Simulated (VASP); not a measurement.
# N on the Si site in a supercell of TiSi2

How easily does N on the Si site form in TiSi2? The host is relaxed first, then a supercell is run with and without the defect. The start is a computed cell from the Materials Project.

Program: VASP 6.6.1. Level of theory: PBE; plane waves and PAW (Ti, Si), in the first sound run; inputs show where later runs differ. Results are calculated unless marked as measured.

Report form: the programs' logs are mostly left out.

### 1. The host crystal

The structure is orthorhombic, space group Cmcm (No. 63). The conventional cell has a = 3.530 Å, b = 13.519 Å, c = 3.565 Å, α = 90.00°, β = 90.00°, γ = 90.00°. Nearest to Ti lie 10 Si at 2.58 to 2.81 Å. Nearest to Si lie 4 Si at 2.51 Å and 4 Ti at 2.66 to 2.67 Å. Nearest to Si lie 2 Si at 2.38 Å and 6 Ti at 2.58 to 2.81 Å. Farther neighbours are not listed.

### 2. The host at zero pressure

Cell and atoms are relaxed first, so that later runs start from this functional's own cell.

Input file INCAR:

```
SYSTEM = TiSi2
PREC = Accurate
ENCUT = 400
EDIFF = 1E-06
NELM = 120
ISMEAR = 0
SIGMA = 0.05
LREAL = .FALSE.
ALGO = Normal
GGA = PE
NBANDS = 18
LASPH = .TRUE.
LORBIT = 11
LWAVE = .FALSE.
LCHARG = .FALSE.
KPAR = 4
IBRION = 2
NSW = 40
ISIF = 3
EDIFFG = -0.02
POTIM = 0.4
```

Input file POSCAR:

```
TiSi2
1.0
    1.7651050250     -6.7592815350      0.0000000000
    1.7651050250      6.7592815350      0.0000000000
    0.0000000000      0.0000000000      3.5651739700
Ti Si
2 4
Direct
    0.1031180800      0.8968819200      0.2500000000
    0.8968819200      0.1031180800      0.7500000000
    0.7503148200      0.2496851800      0.2500000000
    0.2496851800      0.7503148200      0.7500000000
    0.4417485500      0.5582514500      0.2500000000
    0.5582514500      0.4417485500      0.7500000000
```

Input file KPOINTS:

```
Automatic mesh
0
Gamma
6 6 5
0 0 0
```

PAW data sets: Ti and Si (PBE family, release 64).

Command:

```bash
$ mpirun -np 4 vasp_std
```

The job ended after 30 s (4 MPI ranks of Intel Xeon 6975P-C (Granite Rapids), shared host; peak memory 0.97 GiB; 1.9 min of CPU time).

The k-mesh is coarse for a metal. The data set Ti keeps the semicore shell frozen, which is cheaper and a little less accurate. The run keeps the 8 symmetry operations of its start, so it cannot find a distortion of lower symmetry.

Relaxation path:

| step | energy less that of the first step (eV) | largest force (eV/Å) | pressure (GPa) | volume (Å³) |
| --- | --- | --- | --- | --- |
| 1 | 0.0000 | 0.1866 | 1.65 | 85.07 |
| 2 | -0.0053 | 0.0557 | -0.96 | 86.52 |
| 3 | -0.0065 | 0.0948 | -0.18 | 86.07 |
| 4 | -0.0073 | 0.0581 | -0.10 | 85.98 |
| 5 | -0.0077 | 0.0303 | 0.03 | 85.85 |
| 6 | -0.0078 | 0.0061 | -0.03 | 85.87 |

| conventional cell, symmetrised | before | after | change |
| --- | --- | --- | --- |
| a (Å) | 3.530 | 3.548 | +0.5 % |
| b (Å) | 13.519 | 13.513 | -0.0 % |
| c (Å) | 3.565 | 3.582 | +0.5 % |
| volume (Å³/atom) | 14.18 | 14.31 | +0.9 % |

The atoms that moved most (Å, as changes of fractional coordinates times the final cell):

| atom | dx | dy | dz | length |
| --- | --- | --- | --- | --- |
| Si6 | 0.000 | -0.015 | 0.000 | 0.015 |
| Si5 | 0.000 | 0.015 | 0.000 | 0.015 |

The relaxed structure:

```xyz
6
Lattice="1.7738 -6.7567 0.0000 1.7738 6.7567 0.0000 0.0000 0.0000 3.5824" Properties=species:S:1:pos:R:3 pbc="T T T"
Ti    1.7738    5.3658    0.8956
Ti    1.7738   -5.3658    2.6868
Si    1.7738   -3.3843    0.8956
Si    1.7738    3.3843    2.6868
Si    1.7738    0.8023    0.8956
Si    1.7738   -0.8023    2.6868
```

Numbers from this step:

| Property | Result |
| --- | --- |
| electronic cycles | 41 |
| electrons | 24 |
| free energy (TOTEN) | -40.57 eV |
| energy at zero smearing | -40.57 eV |
| Fermi energy | 8.250 eV |
| labelled metallic, from the levels on this mesh | yes |

The run ended after 6 ionic steps, 0.008 eV below its first step, once forces and stress met EDIFFG = -0.02.

### 3. The supercell without the defect

System of this step: TiSi2. Symmetry: Cmcm, No. 63, orthorhombic system. The conventional cell has a = 3.548 Å, b = 13.513 Å, c = 3.582 Å, α = 90.00°, β = 90.00°, γ = 90.00°. Ti has 10 Si at 2.59 to 2.82 Å nearest. Nearest to Si lie 4 Si at 2.52 Å and 4 Ti at 2.67 Å. Si has 2 Si at 2.40 Å and 6 Ti at 2.59 to 2.82 Å nearest. Farther neighbours are not listed.

The same cell, mesh and cutoff without the defect give the energy to subtract and, in a gapped host, the band edges to count from, so that most errors cancel.

Input file INCAR:

```
SYSTEM = TiSi2
PREC = Normal
ENCUT = 400
EDIFF = 1E-05
NELM = 120
ISMEAR = 1
SIGMA = 0.2
LREAL = Auto
ALGO = Fast
GGA = PE
NBANDS = 100
LASPH = .TRUE.
LORBIT = 11
LWAVE = .FALSE.
LCHARG = .FALSE.
KPAR = 4
```

Input file POSCAR:

```
TiSi2
1.0
    1.7737668717      6.7567281336      3.5824344540
    1.7737668717     -6.7567281336      3.5824344540
   10.6426012302      0.0000000000      0.0000000000
Ti Si
12 24
Direct
    0.5220695243      0.7279304757      0.1250000000
    0.5220695243      0.7279304757      0.4583333333
    0.0220695243      0.2279304757      0.2916666667
    0.5220695243      0.7279304757      0.7916666667
    0.0220695243      0.2279304757      0.6250000000
    0.0220695243      0.2279304757      0.9583333333
    0.9779304757      0.7720695243      0.0416666667
    0.9779304757      0.7720695243      0.3750000000
    0.4779304757      0.2720695243      0.2083333333
    0.9779304757      0.7720695243      0.7083333333
    0.4779304757      0.2720695243      0.5416666667
    0.4779304757      0.2720695243      0.8750000000
    0.8745633847      0.3754366153      0.1250000000
    0.8745633847      0.3754366153      0.4583333333
    0.3745633847      0.8754366153      0.2916666667
    0.8745633847      0.3754366153      0.7916666667
    0.3745633847      0.8754366153      0.6250000000
    0.3745633847      0.8754366153      0.9583333333
    0.6254366153      0.1245633847      0.0416666667
    0.6254366153      0.1245633847      0.3750000000
    0.1254366153      0.6245633847      0.2083333333
    0.6254366153      0.1245633847      0.7083333333
    0.1254366153      0.6245633847      0.5416666667
    0.1254366153      0.6245633847      0.8750000000
    0.1843737396      0.0656262604      0.1250000000
    0.1843737396      0.0656262604      0.4583333333
    0.6843737396      0.5656262604      0.2916666667
    0.1843737396      0.0656262604      0.7916666667
    0.6843737396      0.5656262604      0.6250000000
    0.6843737396      0.5656262604      0.9583333333
    0.3156262604      0.4343737396      0.0416666667
    0.3156262604      0.4343737396      0.3750000000
    0.8156262604      0.9343737396      0.2083333333
    0.3156262604      0.4343737396      0.7083333333
    0.8156262604      0.9343737396      0.5416666667
    0.8156262604      0.9343737396      0.8750000000
```

Input file KPOINTS:

```
Automatic mesh
0
Gamma
4 4 3
0 0 0
```

Command:

```bash
$ mpirun -np 4 vasp_std
```

Run time: 1.7 min. Hardware: 4 MPI ranks; peak memory 2.1 GiB; 6.6 min of CPU time.

Numbers from this step:

```
electronic cycles       : 19
electrons               : 144
free energy (TOTEN)     : -243.4964 eV
energy at zero smearing : -243.4935 eV
```

The host is treated as a metal, as its relaxation found a gap under 0.3 eV or none, and only the neutral defect is run.

### 4. Relaxing the atoms

This step: PBE; plane waves and PAW (N) (VASP 6.6.1).

System of this step: N2. The cell holds 2 atoms: 2 N. Its edges and angles: a = 11.000 Å, b = 11.500 Å, c = 14.000 Å, α = 90.0°, β = 90.0°, γ = 90.0°. Vacuum lies along a, b and c.

The reference for N is the N2 molecule, relaxed in a box at the cutoff of the large cell.

Input file INCAR:

```
SYSTEM = N
PREC = Normal
ENCUT = 400
EDIFF = 1E-05
NELM = 120
ISMEAR = 0
SIGMA = 0.01
LREAL = Auto
ALGO = Fast
GGA = PE
NBANDS = 11
LORBIT = 11
LWAVE = .FALSE.
LCHARG = .FALSE.
NCORE = 4
LASPH = .TRUE.
IBRION = 2
NSW = 20
ISIF = 2
EDIFFG = -0.03
POTIM = 0.4
MAXMIX = 40
ISYM = 0
```

Input file POSCAR:

```
N
1.0
   11.0000000000      0.0000000000      0.0000000000
    0.0000000000     11.5000000000      0.0000000000
    0.0000000000      0.0000000000     14.0000000000
N
2
Direct
    0.5000000000      0.5000000000      0.4607142900
    0.5000000000      0.5000000000      0.5392857100
```

Input file KPOINTS:

```
Automatic mesh
0
Gamma
1 1 1
0 0 0
```

The projector-augmented-wave data sets are N (PBE family, release 64).

Command:

```bash
$ mpirun -np 4 vasp_gam
```

The job ended after 10 s (4 MPI ranks; peak memory 0.87 GiB; 38 s of CPU time).

Step by step:

| step | energy less that of the first step (eV) | largest force (eV/Å) |
| --- | --- | --- |
| 1 | 0.0000 | 2.7863 |
| 2 | 1.8024 | 14.2906 |
| 3 | -0.0233 | 0.2640 |
| 4 | -0.0235 | 0.0362 |
| 5 | -0.0235 | 0.0268 |

Final coordinates:

```
N
1.0
    11.00000    0.00000    0.00000
     0.00000   11.50000    0.00000
     0.00000    0.00000   14.00000
N
2
Direct
  0.50000 0.50000 0.46011
  0.50000 0.50000 0.53989
```

Numbers from this step:

| Quantity | Value |
| --- | --- |
| electronic cycles | 48 |
| electrons | 10 |
| free energy (TOTEN) | -16.62 eV |
| gap between the highest filled and lowest empty level | 8.017 eV |

The run ended after 5 ionic steps, 0.024 eV below its first step, once the forces on the free atoms met EDIFFG = -0.03.

Energy at zero smearing: -16.62470 eV.

### 5. Reference Si

This step: PBE; plane waves and PAW (Si) (VASP 6.6.1).

System of this step: Si. Symmetry: Fd-3m, No. 227, cubic system. The conventional cell has a = 5.430 Å, b = 5.430 Å, c = 5.430 Å, α = 90.00°, β = 90.00°, γ = 90.00°. Si has 4 Si at 2.35 Å nearest.

The reference for Si is its crystal, relaxed at the cutoff of the large cell.

Input file INCAR:

```
SYSTEM = Si
PREC = Normal
ENCUT = 400
EDIFF = 1E-05
NELM = 120
ISMEAR = 0
SIGMA = 0.1
LREAL = Auto
ALGO = Fast
GGA = PE
NBANDS = 10
LORBIT = 11
LWAVE = .FALSE.
LCHARG = .FALSE.
KPAR = 4
LASPH = .TRUE.
IBRION = 2
NSW = 25
ISIF = 3
EDIFFG = -0.02
POTIM = 0.4
```

Input file POSCAR:

```
Si
1.0
    0.0000000000      2.7150000000      2.7150000000
    2.7150000000      0.0000000000      2.7150000000
    2.7150000000      2.7150000000      0.0000000000
Si
2
Direct
    0.0000000000      0.0000000000      0.0000000000
    0.2500000000      0.2500000000      0.2500000000
```

Input file KPOINTS:

```
Automatic mesh
0
Gamma
9 9 9
0 0 0
```

The projector-augmented-wave data sets are Si (PBE family, release 64).

Command:

```bash
$ mpirun -np 4 vasp_std
```

Run time: 2.4 s. Hardware: 4 MPI ranks; peak memory 0.47 GiB; 7.5 s of CPU time.

The gap is read on the k-mesh alone, so it is an upper bound where the band edges lie off the mesh. The run keeps the 48 symmetry operations of its start, so it cannot find a distortion of lower symmetry.

Step by step:

| step | energy less that of the first step (eV) | largest force (eV/Å) | pressure (GPa) | volume (Å³) |
| --- | --- | --- | --- | --- |
| 1 | 0.0000 | 0.0000 | 1.92 | 40.03 |
| 2 | -0.0045 | 0.0000 | -0.64 | 41.15 |
| 3 | -0.0052 | 0.0000 | -0.03 | 40.87 |

| conventional cell, symmetrised | before | after | change |
| --- | --- | --- | --- |
| a (Å) | 5.430 | 5.468 | +0.7 % |
| b (Å) | 5.430 | 5.468 | +0.7 % |
| c (Å) | 5.430 | 5.468 | +0.7 % |
| volume (Å³/atom) | 20.01 | 20.44 | +2.1 % |

Final coordinates:

```xyz
2
Lattice="0.0000 2.7340 2.7340 2.7340 0.0000 2.7340 2.7340 2.7340 0.0000" Properties=species:S:1:pos:R:3 pbc="T T T"
Si    0.0000    0.0000    0.0000
Si    1.3670    1.3670    1.3670
```

This step gave:

- electronic cycles: 20
- electrons: 8
- free energy (TOTEN): -10.85 eV
- Fermi energy: 5.927 eV
- labelled metallic, from the levels on this mesh: no
- gap on the k-mesh: 0.6231 eV
- least direct gap on the k-mesh: 2.557 eV

The run ended after 3 ionic steps, 0.005 eV below its first step, once forces and stress met EDIFFG = -0.02.

Energy at zero smearing: -10.84955 eV.

### 6. Reference Ti

This step: PBE; plane waves and PAW (Ti) (VASP 6.6.1).

System of this step: Ti. It takes space group P6_3/mmc (No. 194, hexagonal). Conventional cell: a = 2.950 Å, b = 2.950 Å, c = 4.685 Å, α = 90.00°, β = 90.00°, γ = 120.00°. Ti has 12 Ti at 2.90 to 2.95 Å nearest.

Ti is not exchanged here; its energy serves the host's formation enthalpy.

Input file INCAR:

```
SYSTEM = Ti
PREC = Normal
ENCUT = 400
EDIFF = 1E-05
NELM = 120
ISMEAR = 1
SIGMA = 0.1
LREAL = Auto
ALGO = Fast
GGA = PE
NBANDS = 10
LASPH = .TRUE.
LORBIT = 11
LWAVE = .FALSE.
LCHARG = .FALSE.
KPAR = 4
IBRION = 2
NSW = 25
ISIF = 3
EDIFFG = -0.02
POTIM = 0.4
```

Input file POSCAR:

```
Ti
1.0
    2.9500000000      0.0000000000      0.0000000000
   -1.4750000000      2.5547749412      0.0000000000
    0.0000000000      0.0000000000      4.6846000000
Ti
2
Direct
    0.0000000000      0.0000000000      0.0000000000
    0.3333333333      0.6666666667      0.5000000000
```

Input file KPOINTS:

```
Automatic mesh
0
Gamma
10 10 6
0 0 0
```

PAW data sets: Ti (PBE family, release 64).

Command:

```bash
$ mpirun -np 4 vasp_std
```

It took 7 s on 4 MPI ranks; peak memory 0.47 GiB.

The run keeps the 24 symmetry operations of its start, so it cannot find a distortion of lower symmetry.

Step by step:

| step | energy less that of the first step (eV) | largest force (eV/Å) | pressure (GPa) | volume (Å³) |
| --- | --- | --- | --- | --- |
| 1 | 0.0000 | 0.0000 | -3.38 | 35.31 |
| 2 | -0.0096 | 0.0000 | 1.75 | 33.81 |
| 3 | -0.0116 | 0.0000 | -0.07 | 34.24 |
| 4 | -0.0116 | 0.0000 | 0.00 | 34.22 |
| 5 | -0.0116 | 0.0000 | 0.07 | 34.20 |
| 6 | -0.0118 | 0.0000 | 0.11 | 34.20 |
| 7 | -0.0119 | 0.0000 | 0.21 | 34.18 |
| 8 | -0.0119 | 0.0000 | -0.27 | 34.31 |
| 9 | -0.0120 | 0.0000 | 0.05 | 34.23 |

| conventional cell, symmetrised | before | after | change |
| --- | --- | --- | --- |
| a (Å) | 2.950 | 2.930 | -0.7 % |
| b (Å) | 2.950 | 2.930 | -0.7 % |
| c (Å) | 4.685 | 4.604 | -1.7 % |
| volume (Å³/atom) | 17.65 | 17.12 | -3.0 % |

Final coordinates:

```
Ti
1.0
     2.93022    0.00000    0.00000
    -1.46511    2.53765    0.00000
     0.00000    0.00000    4.60402
Ti
2
Direct
  0.00000 0.00000 0.00000
  0.33333 0.66667 0.50000
```

Numbers from this step:

| Quantity | Value |
| --- | --- |
| electronic cycles | 44 |
| free energy (TOTEN) | -15.52 eV |
| energy at zero smearing | -15.52 eV |
| Fermi energy | 3.131 eV |
| labelled metallic, from the levels on this mesh | yes |

The run ended after 9 ionic steps, 0.012 eV below its first step, once forces and stress met EDIFFG = -0.02.

Energy at zero smearing: -15.52298 eV.

(Part 1 of 2 ends here.)

[Lines on the potential files, build, host, timing and source positions are cut from VASP's logs without a mark.]

[Logs are printed without paths, hosts, clocks, repeated set-up lines and the standing remarks that a program may print on its own settings, such as how far it seeks lower states.]

[Hosts, paths, dates, database ids (printed as entryN), source tags and the programs' standing remarks are cut or masked in the printed files.]

[In band tables of VASP the shares of atoms and orbitals are scaled to a sum of 1 inside the atoms' spheres.]

[Runs that stopped without an error message from VASP are left out.]
